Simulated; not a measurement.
## TaN/SiC/TaN: conductance against the thickness of the layer

Aim: the conductance of TaN/SiC/TaN junctions as the barrier thickens. Both electrodes are TaN rock salt(111); the barrier is SiC wurtzite(0001) (whole bilayers). In the first transport cell, after relaxation, the nearest pair of electrode and barrier is Ta–C at 2.16 Å, along the normal, at the lower face and Ta–C at 2.63 Å, along the normal, at the upper one. All share a net of side 3.125 Å, which strains the lower electrode by +0.0 % and the barrier by +1.1 %, against typed lattice constants near PBE's. The first steps treat the bulk electrodes alone.

Calculated with an electronic-structure code; PBE DFT, plane waves, PAW files, in the first sound run; inputs show where later runs differ.

Most raw output is cut from this account.

## (1) Starting point

Symmetry: Fm-3m, No. 225, cubic system. Conventional cell: a = 4.420 Å, b = 4.420 Å, c = 4.420 Å, α = 90.00°, β = 90.00°, γ = 90.00°. Nearest to Ta lie 6 N at 2.21 Å. Nearest to N lie 6 Ta at 2.21 Å. Farther neighbours and most contacts between anions are not listed.

## (2) The strained electrode

The electrode is held to the junction's net and relaxed along the normal; its spacing is used for the ideal lead layers.

The input, input.yaml:

```yaml
crystal:
  lattice:
    - [3.125, 0.0, 0.0]
    - [-1.5625, 2.7063293868, 0.0]
    - [0.0, 0.0, 7.6563709557]
  atoms:
    - { symbol: Ta, position: [0.0, 0.0, 0.0] }
    - { symbol: "N", position: [0.3333333333, 0.6666666667, 0.1666666667] }
    - { symbol: Ta, position: [0.6666666667, 0.3333333333, 0.3333333333] }
    - { symbol: "N", position: [0.0, 0.0, 0.5] }
    - { symbol: Ta, position: [0.3333333333, 0.6666666667, 0.6666666667] }
    - { symbol: "N", position: [0.6666666667, 0.3333333333, 0.8333333333] }
kpoints:
  mp_grid: { grid: [12, 12, 4] }
scf:
  occupations: { method: fermi_dirac, width: 0.1 }
  max_iter: 150
hamiltonian:
  xc: pbe
relax:
  f_tol: 0.01
  max_steps: 40
  cell: { fix: [a, b, angles] }
```

On the command line:

```sh
> dft run input.yaml --threads 4 --pin off --max-ram 12288MiB --backend cpu --events-out ev --progress --plain --runs-dir out
```

Wall time 8.1 s (4 threads of Arm Neoverse V1, shared host); peak memory 0.46 GiB.

Step by step:

| step | energy less that of the first step (eV) | largest force component (eV/Å) | pressure (GPa) | volume (Å³) |
| --- | --- | --- | --- | --- |
| 1 | 0.0000 | 0.0000 | -0.51 | 64.75 |
| 2 | -0.0011 | 0.0000 | 0.60 | 64.54 |
| 3 | -0.0010 | 0.0000 | 0.27 | 64.60 |
| 4* | -0.0006 | 0.0000 | 0.26 | 64.60 |

Relaxation steps marked * repeat the geometry before them on a plane-wave basis chosen anew for their cell, so energy and pressure can jump there.

The run keeps the 36 symmetry operations that it works with, so distortions that break them were not tested.

| cell as run | before | after | change |
| --- | --- | --- | --- |
| a (Å) | 3.125 | 3.125 | -0.0 % |
| b (Å) | 3.125 | 3.125 | -0.0 % |
| c (Å) | 7.656 | 7.638 | -0.2 % |
| volume (Å³/atom) | 10.79 | 10.77 | -0.2 % |

The relaxed structure:

```xyz
6
Lattice="3.1250 0.0000 0.0000 -1.5625 2.7063 0.0000 0.0000 0.0000 7.6383" Properties=species:S:1:pos:R:3 pbc="T T T"
Ta    0.0000    0.0000    0.0000
N     0.0000    1.8042    1.2731
Ta    1.5625    0.9021    2.5461
N     0.0000    0.0000    3.8192
Ta    0.0000    1.8042    5.0922
N     1.5625    0.9021    6.3653
```

This step gave:

```
free energy  : -30953.7976 eV
Fermi energy : 21.40 eV
pressure     : 0.2623 GPa
```

The cell shrank by 0.2 % in volume.

## (3) Relaxing the interfaces

System of this step: TaN/SiC/TaN. The cell holds 16 atoms: 4 N, 4 Ta, 4 C and 4 Si. Cell: a = 3.125 Å, b = 3.125 Å, c = 36.549 Å, α = 90.0°, β = 90.0°, γ = 120.0°. Vacuum lies along c.

Tunnelling depends exponentially on distance, so the interfaces are relaxed first. A short slab in vacuum serves: only the barrier and the layers next to it are taken over, and later cells can add or drop layers in the barrier's middle. The dipole correction removes the field that unlike faces would set up across the vacuum.

The input, input.yaml:

```yaml
crystal:
  lattice:
    - [3.125, 0.0, 0.0]
    - [-1.5625, 2.7063293868, 0.0]
    - [0.0, 0.0, 36.54883497]
  atoms:
    - { symbol: "N", position: [0.0, 0.0, 0.2188852259] }
    - { symbol: Ta, position: [0.33333333, 0.66666667, 0.2537991111] }
    - { symbol: "N", position: [0.66666667, 0.33333333, 0.2887129962] }
    - { symbol: Ta, position: [0.0, 0.0, 0.3236268813] }
    - { symbol: C, position: [0.0, 0.0, 0.392302121] }
    - { symbol: Si, position: [0.33333333, 0.66666667, 0.4092292137] }
    - { symbol: C, position: [0.33333333, 0.66666667, 0.4611114411] }
    - { symbol: Si, position: [0.0, 0.0, 0.4780385338] }
    - { symbol: C, position: [0.0, 0.0, 0.5299207612] }
    - { symbol: Si, position: [0.33333333, 0.66666667, 0.546847854] }
    - { symbol: C, position: [0.33333333, 0.66666667, 0.5987300813] }
    - { symbol: Si, position: [0.0, 0.0, 0.6156571741] }
    - { symbol: Ta, position: [0.33333333, 0.66666667, 0.6763731187] }
    - { symbol: "N", position: [0.66666667, 0.33333333, 0.7112870038] }
    - { symbol: Ta, position: [0.0, 0.0, 0.7462008889] }
    - { symbol: "N", position: [0.33333333, 0.66666667, 0.7811147741] }
kpoints:
  mp_grid: { grid: [8, 8, 1] }
scf:
  occupations: { method: fermi_dirac, width: 0.1 }
  max_iter: 150
hamiltonian:
  xc: pbe
efield:
  axis: 3
  dipole_correction: true
relax:
  f_tol: 0.04
  max_steps: 60
output:
  forces: true
```

Run time: 33 s. Hardware: 4 threads; peak memory 0.82 GiB.

Step by step:

| step | energy less that of the first step (eV) | largest force component (eV/Å) |
| --- | --- | --- |
| 1 | 0.0000 | 5.1384 |
| 2 | -2.2224 | 1.3654 |
| 3 | -2.5835 | 0.4067 |
| 4 | -2.6707 | 0.4612 |
| 5 | -2.6899 | 0.1308 |
| 6 | -2.6920 | 0.0462 |
| 7 | -2.6922 | 0.0094 |

Forces are held to the 6 operations that the run works with; a distortion that breaks them can't arise in this run.

The atoms that moved most (Å):

| atom | dx | dy | dz | length |
| --- | --- | --- | --- | --- |
| N1 | 0.000 | 0.000 | 0.587 | 0.587 |
| N16 | 0.000 | 0.000 | -0.506 | 0.506 |
| Ta4 | 0.000 | 0.000 | 0.333 | 0.333 |
| N3 | 0.000 | 0.000 | 0.281 | 0.281 |
| Ta2 | 0.000 | 0.000 | 0.223 | 0.223 |
| N14 | 0.000 | 0.000 | -0.220 | 0.220 |
| Ta13 | 0.000 | 0.000 | -0.213 | 0.213 |
| Ta15 | 0.000 | 0.000 | -0.128 | 0.128 |

This step gave:

| Property | Result |
| --- | --- |
| free energy | -44818.4421 eV |
| Fermi energy | 6.261 eV |
| work function, upper face | 5.233 eV |
| work function, lower face | 5.683 eV |
| dipole moment | 0.02103 e·Å |
| dipole field | 0.01231 V/Å |

The largest force component on a free atom ends at 0.0094 eV/Å. The work functions of the outer faces are 5.68 and 5.23 eV.

## (4) T(E) of the junction

This step: PBE DFT, plane waves, PAW files; ballistic transmission by layer matching between semi-infinite leads.

System of this step: TaN/SiC/TaN. The cell holds 38 atoms: 16 Ta, 14 N, 4 C and 4 Si. Cell: a = 3.125 Å, b = 3.125 Å, c = 62.042 Å, α = 90.0°, β = 90.0°, γ = 120.0°. Regions: left electrode, 15 atoms (8 Ta and 7 N); barrier, 8 atoms (4 C and 4 Si); right electrode, 15 atoms (8 Ta and 7 N). Vacuum lies along c.

The relaxed core is set between ideal electrode layers (this cell holds 8 atomic planes between the electrodes; where that differs from the relaxed slab, whole periods were copied in or cut out without a new relaxation), which the solver continues as semi-infinite leads. A wide energy window on a coarse mesh (12×12) shows where the Fermi level lies against the barrier's bands; the projected density of states shows how far the metals' states reach in.

The input, input.yaml:

```yaml
crystal:
  lattice:
    - [3.125, 0.0, 0.0]
    - [-1.5625, 2.7063293868, 0.0]
    - [0.0, 0.0, 62.0424722372]
  atoms:
    - { symbol: Ta, position: [0.33333333, 0.66666667, 0.112825936] }
    - { symbol: "N", position: [0.66666667, 0.33333333, 0.1333450335] }
    - { symbol: Ta, position: [0.0, 0.0, 0.1538641311] }
    - { symbol: "N", position: [0.33333333, 0.66666667, 0.1743832287] }
    - { symbol: Ta, position: [0.66666667, 0.33333333, 0.1949023262] }
    - { symbol: "N", position: [0.0, 0.0, 0.2154214238] }
    - { symbol: Ta, position: [0.33333333, 0.66666667, 0.2359405214] }
    - { symbol: "N", position: [0.66666667, 0.33333333, 0.256459619] }
    - { symbol: Ta, position: [0.0, 0.0, 0.2769787165] }
    - { symbol: "N", position: [0.33333333, 0.66666667, 0.2974978141] }
    - { symbol: Ta, position: [0.66666667, 0.33333333, 0.3180169117] }
    - { symbol: "N", position: [0.0, 0.0, 0.3385360092] }
    - { symbol: Ta, position: [0.33333333, 0.66666667, 0.3590551068] }
    - { symbol: "N", position: [0.66666667, 0.33333333, 0.3795742044] }
    - { symbol: Ta, position: [0.0, 0.0, 0.4009700714] }
    - { symbol: C, position: [0.0, 0.0, 0.4358038186] }
    - { symbol: Si, position: [0.33333333, 0.66666667, 0.4443967555] }
    - { symbol: C, position: [0.33333333, 0.66666667, 0.4761666898] }
    - { symbol: Si, position: [0.0, 0.0, 0.4852856055] }
    - { symbol: C, position: [0.0, 0.0, 0.5168713403] }
    - { symbol: Si, position: [0.33333333, 0.66666667, 0.5259893873] }
    - { symbol: C, position: [0.33333333, 0.66666667, 0.5575083437] }
    - { symbol: Si, position: [0.0, 0.0, 0.5670138363] }
    - { symbol: Ta, position: [0.33333333, 0.66666667, 0.5999718674] }
    - { symbol: "N", position: [0.66666667, 0.33333333, 0.6204257956] }
    - { symbol: Ta, position: [0.0, 0.0, 0.6409448932] }
    - { symbol: "N", position: [0.33333333, 0.66666667, 0.6614639908] }
    - { symbol: Ta, position: [0.66666667, 0.33333333, 0.6819830883] }
    - { symbol: "N", position: [0.0, 0.0, 0.7025021859] }
    - { symbol: Ta, position: [0.33333333, 0.66666667, 0.7230212835] }
    - { symbol: "N", position: [0.66666667, 0.33333333, 0.743540381] }
    - { symbol: Ta, position: [0.0, 0.0, 0.7640594786] }
    - { symbol: "N", position: [0.33333333, 0.66666667, 0.7845785762] }
    - { symbol: Ta, position: [0.66666667, 0.33333333, 0.8050976738] }
    - { symbol: "N", position: [0.0, 0.0, 0.8256167713] }
    - { symbol: Ta, position: [0.33333333, 0.66666667, 0.8461358689] }
    - { symbol: "N", position: [0.66666667, 0.33333333, 0.8666549665] }
    - { symbol: Ta, position: [0.0, 0.0, 0.887174064] }
kpoints:
  mp_grid: { grid: [12, 12, 1] }
scf:
  occupations: { method: fermi_dirac, width: 0.1 }
  max_iter: 150
hamiltonian:
  xc: pbe
output:
  transmission:
    kmesh: [12, 12]
    e_range: [-2.5, 2.5]
    de: 0.1
    leads: [[6, 8], [30, 32]]
  dos: { projected: true, e_range: [-6, 5], de: 0.05 }
  write_potential: true
  write_density: true
  volumetric_format: npy
  elf: true
```

The job ended after 3.2 min (4 threads; peak memory 3.5 GiB; 12 min of CPU time).

Numbers from this step:

- free energy: -167860.4985 eV
- Fermi energy: 14.40 eV
- level to which the leads are filled: 0 eV from the Fermi level
- transmission at the Fermi level (a spin, zone mean): 0.04165
- channels of the lower lead: 1.875
- channels of the upper lead: 1.875
- potential step in the lower lead: 21.6 meV
- potential step in the upper lead: 18.4 meV

One spin. Table of transmission, zone mean by energy, zero at the Fermi level:

| energy (eV) | transmission, zone mean |
| --- | --- |
| -2.50 | 0.0211 |
| -2.30 | 0.0474 |
| -2.20 | 0.0701 |
| -2.00 | 0.0354 |
| -1.80 | 0.0592 |
| -1.70 | 0.144 |
| -1.50 | 0.0147 |
| -1.30 | 0.00851 |
| -1.10 | 0.00654 |
| -0.80 | 0.00442 |
| -0.60 | 0.00804 |
| -0.40 | 0.0148 |
| -0.10 | 0.0135 |
| 0.00 | 0.0417 |
| 0.10 | 0.0125 |
| 0.40 | 0.00595 |
| 0.60 | 0.00542 |
| 0.80 | 0.00700 |
| 1.10 | 0.00773 |
| 1.30 | 0.0111 |
| 1.50 | 0.0150 |
| 1.80 | 0.0419 |
| 2.00 | 0.0529 |
| 2.30 | 0.0920 |
| 2.50 | 0.148 |

One spin. Table of open channels, zone mean by energy, zero at the Fermi level:

| energy (eV) | lower lead | upper lead |
| --- | --- | --- |
| -2.50 | 0.812 | 0.812 |
| -2.30 | 0.938 | 0.938 |
| -2.20 | 0.938 | 0.938 |
| -2.00 | 1.12 | 1.12 |
| -1.80 | 1.25 | 1.25 |
| -1.60 | 1.33 | 1.33 |
| -1.50 | 1.33 | 1.33 |
| -1.30 | 1.38 | 1.38 |
| -1.10 | 1.46 | 1.46 |
| -0.90 | 1.58 | 1.58 |
| -0.80 | 1.58 | 1.58 |
| -0.60 | 1.58 | 1.58 |
| -0.40 | 1.88 | 1.88 |
| -0.30 | 1.88 | 1.88 |
| -0.10 | 1.88 | 1.88 |
| 0.00 | 1.88 | 1.88 |
| 0.10 | 1.89 | 1.92 |
| 0.30 | 1.93 | 1.93 |
| 0.40 | 1.85 | 1.76 |
| 0.60 | 2.01 | 2.01 |
| 0.80 | 2.22 | 2.22 |
| 0.90 | 2.39 | 2.39 |
| 1.10 | 2.39 | 2.39 |
| 1.30 | 2.60 | 2.60 |
| 1.50 | 2.94 | 2.90 |
| 1.60 | 2.94 | 2.90 |
| 1.80 | 3.15 | 3.10 |
| 2.00 | 3.31 | 3.27 |
| 2.20 | 2.83 | 2.83 |
| 2.30 | 2.54 | 2.54 |
| 2.50 | 2.5 | 2.5 |

Transmission over k1 and k2. At 0.0000 eV from the Fermi level.

Ten even steps from '0' (0.000) to '9' (0.606):
```
000000009009
100000001000
000000000000
100000000019
000000000000
000000000000
000000000000
191000000000
000000000000
100010000000
090090000000
001010001010
```
Columns: k1 (b1) from -0.5 to 0.417; rows upwards: k2 (b2) from -0.5 to 0.417.

Open channels of the lower lead over k1 and k2. At 0.0000 eV from the Fermi level.

Values, 12 rows by 12 columns:
```
1.00 1.00 2.00 2.00 2.00 2.00 1.00 1.00 1.00 2.00 2.00 1.00
1.00 2.00 1.00 2.00 1.00 2.00 1.00 2.00 1.00 2.00 0.00 2.00
2.00 2.00 2.00 3.00 3.00 3.00 3.00 2.00 2.00 2.00 2.00 2.00
1.00 2.00 1.00 3.00 3.00 3.00 3.00 3.00 1.00 2.00 1.00 1.00
1.00 2.00 2.00 3.00 3.00 3.00 3.00 3.00 3.00 2.00 2.00 1.00
1.00 1.00 1.00 3.00 3.00 3.00 3.00 3.00 3.00 3.00 1.00 1.00
1.00 1.00 2.00 2.00 3.00 3.00 3.00 3.00 3.00 3.00 2.00 2.00
1.00 1.00 1.00 2.00 1.00 3.00 3.00 3.00 3.00 3.00 1.00 2.00
2.00 2.00 2.00 2.00 2.00 2.00 3.00 3.00 3.00 3.00 2.00 2.00
1.00 2.00 0.00 2.00 1.00 2.00 1.00 2.00 1.00 2.00 1.00 2.00
1.00 1.00 2.00 2.00 1.00 1.00 1.00 2.00 2.00 2.00 2.00 1.00
1.00 1.00 1.00 2.00 1.00 1.00 1.00 1.00 1.00 2.00 1.00 1.00
```
Columns: k1 (b1) from -0.5 to 0.417; rows upwards: k2 (b2) from -0.5 to 0.417.

Projected DOS an atom over height of the atomic layer and energy from the Fermi level. Layers: Ta N Ta N Ta N Ta N Ta N Ta N Ta N Ta C Si C Si C Si C Si Ta N Ta N Ta N Ta N Ta N Ta N Ta N Ta; projections on atoms miss part of the total, and the computed bands can run out at the top of the range; a column is the mean of 3 neighbouring layers, the last of those left over.

Ten even steps from '_' (0.01 states/eV) to '@' (1.36 states/eV), each cell a mean:
```
##--**--##__..::==**==**++
@@**@@++**__..==++@@++@@**
%%==##==++____==++##==##**
##--++--++____==--++--++++
**::++::==____----==--==++
==::--::--____::::==::--==
==::--::++____::::--::----
++::--::==____..::--::--**
++::::..--____....::..::**
==..::..--____....--..::++
--..::..::::__..__::....--
--..::..----__..__::..::--
::__....--++..::........::
::__....::--::::....__....
..__..__..==----....__..__
________..------__________
__________==--==__________
__________------__________
__________----::__________
......::..--::::....::....
::--::----::::::--::--::--
====--==++....--==--==--++
```
Columns: height of the atomic layer (Å) from 8.27 to 54.4 (not evenly spaced); rows upwards: energy from the Fermi level (eV) from -6 to 2.55.

Valence density in the ca plane at fractional y = 0.000, with atoms of Ta and N and C and Si within 0.2 Å of it. It is the smooth field of the valence electrons, not physical close to the nuclei.

Ten even steps from '0' (0.1 e/Å³) to '9' (4.3 e/Å³), each cell a mean:
```
00000000123321000000000000000159993000001476
00000000011210000000000000000014631000000122
00000000000000000000000001000000000000010000
00000000000000000000000011111100000111111000
00000000000000000000000011101000000010111000
00001000001110000000000000000002210000000011
00000000112320000000000000000037962000001244
00000000124421000000000000000169894000001487
```
Columns run along c (16.0 Å, from fractional 0.45 to 0.71 of the cell), rows up along a (3.1 Å). Atoms in or near the plane, at fractional coordinates: Si at (0.49, 0.00), C at (0.52, 0.00), Si at (0.57, 0.00), Ta at (0.64, 0.00), N at (0.70, 0.00).

Electrostatic potential energy in the ca plane at fractional y = 0.000, with atoms of Ta and N and C and Si within 0.2 Å of it. With pseudopotentials it is smooth inside the atoms' cores, unlike the true potential.

Ten even steps from '0' (-53 eV) to '9' (15 eV), each cell a mean:
```
10278512799985102799999996200379999983138999
65689978999998656899999998644689999998789999
99999999899999999998778999888899987789998778
99999998889999999997668999999999876679997667
99999998889999999998778999999999987789998778
87899999999999878999889998766789998889998889
32489745899996324899999997411479999986469999
00268301699984002699999986100269999972028999
```
Columns run along c (16.0 Å, from fractional 0.48 to 0.74 of the cell; values clipped at the 3rd and 97th percentile), rows up along a (3.1 Å). Atoms in or near the plane, at fractional coordinates: Si at (0.49, 0.00), C at (0.52, 0.00), Si at (0.57, 0.00), Ta at (0.64, 0.00), N at (0.70, 0.00).

ELF in the ca plane at fractional y = 0.000, with atoms of Ta and N and C and Si within 0.2 Å of it. It is the smooth field of the valence electrons, not physical close to the nuclei.

Ten even steps from '0' (0.08) to '9' (0.90), each cell a mean:
```
21289735750023113886431113744731111477477311
75357789851147645763111221476312211147874111
87412478741257864321111343111134301112421110
76300134322467652112321465311356302311111320
87300256532367753211221364211256302211211220
87434689841157865542111231143113211125752001
42278867850035424875321112677611111268786211
13399602640021133897532114712741111485068411
```
Columns run along c (16.0 Å, from fractional 0.48 to 0.74 of the cell), rows up along a (3.1 Å). Atoms in or near the plane, at fractional coordinates: Si at (0.49, 0.00), C at (0.52, 0.00), Si at (0.57, 0.00), Ta at (0.64, 0.00), N at (0.70, 0.00).

At the Fermi level the transmission is 0.042, as a zone mean for one spin on this coarse mesh. At the Fermi level the layers of this cell's barrier hold from 0.014 to 0.095 states an eV and atom. In the worse lead the potential repeats within 22 meV, which the program lets pass.

(Part 1 of 3 ends here.)

[Logs are printed without paths, hosts, clocks, repeated set-up lines and the standing remarks that a program may print on its own settings, such as how far it seeks lower states.]

[Hosts, paths, dates, database ids (printed as entryN), source tags and the programs' standing remarks are cut or masked in the printed files.]
